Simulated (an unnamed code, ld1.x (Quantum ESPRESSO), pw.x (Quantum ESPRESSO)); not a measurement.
B: does the TM potential hold in the solid?

```
Element                 : boron (B)
Generator               : ld1.x (Quantum ESPRESSO) 7.5
Type                    : norm-conserving Troullier–Martins (Kleinman–Bylander form)
Functional              : PBE
Relativity              : scalar-relativistic
Frozen core             : [He]
Valence charge          : 3
Reference configuration : 2s2 2p1
Partial waves           : 2s (bound): rc 1.38 bohr; 3d channel at 0.3 Ry: rc 2.75 bohr; 2p (bound): rc 3.35 bohr
Local potential         : the p channel
Core correction         : a·sin(br)/r model core inside 0.95 bohr
```

Crystal test: sc B in pw.x 7.5, no spin, 17³ k-points, Fermi–Dirac smearing 0.01 Ry, cutoffs 70/280 Ry. The reference is all-electron LAPW (unnamed code) with the same functional, mesh and smearing; V0 and B0 come from Birch–Murnaghan fits to the pressures at five volumes. Errors are pseudo minus all-electron; Δ is the rms difference of the E(V) curves that follow from these fits, minima aligned, over ±6 % about the mean V0. Mesh and smearing are coarse, so the numbers serve the comparison and aren't converged zero-temperature values; the lattice is a test structure that the element need not adopt.

All-electron: a0 = 1.886 Å (V0 = 6.71 Å³/atom), B0 = 233.9 GPa.

How far does the potential miss the all-electron equation of state?

mean pressure error (GPa): +37.02. The pressure does not cross zero within the volumes sampled, so no fit is given. The largest radius (3.35 bohr) exceeds half the bond length (1.78 bohr), so the spheres overlap, which is one possible source of error among others. This is a poor potential for the solid.

| V (Å³/atom) | P all-electron (GPa) | P pseudo (GPa) |
| --- | --- | --- |
| 6.385 | 12.58 | 52.21 |
| 6.553 | 5.67 | 43.64 |
| 6.721 | -0.49 | 36.23 |
| 6.889 | -5.97 | 29.80 |
| 7.057 | -10.85 | 24.19 |

At the middle volume, how do free energy and pressure move when the wave cutoff is lowered (ecutrho kept at four times it)?

| cutoff (Ry) | shift of F (meV/atom) | shift of P (GPa) |
| --- | --- | --- |
| 32 | +19.1 | +0.09 |
| 42 | +16.0 | -0.33 |
| 56 | +4.8 | -0.41 |

The 8 pw.x runs together took about 22 s on one core of a shared server CPU.
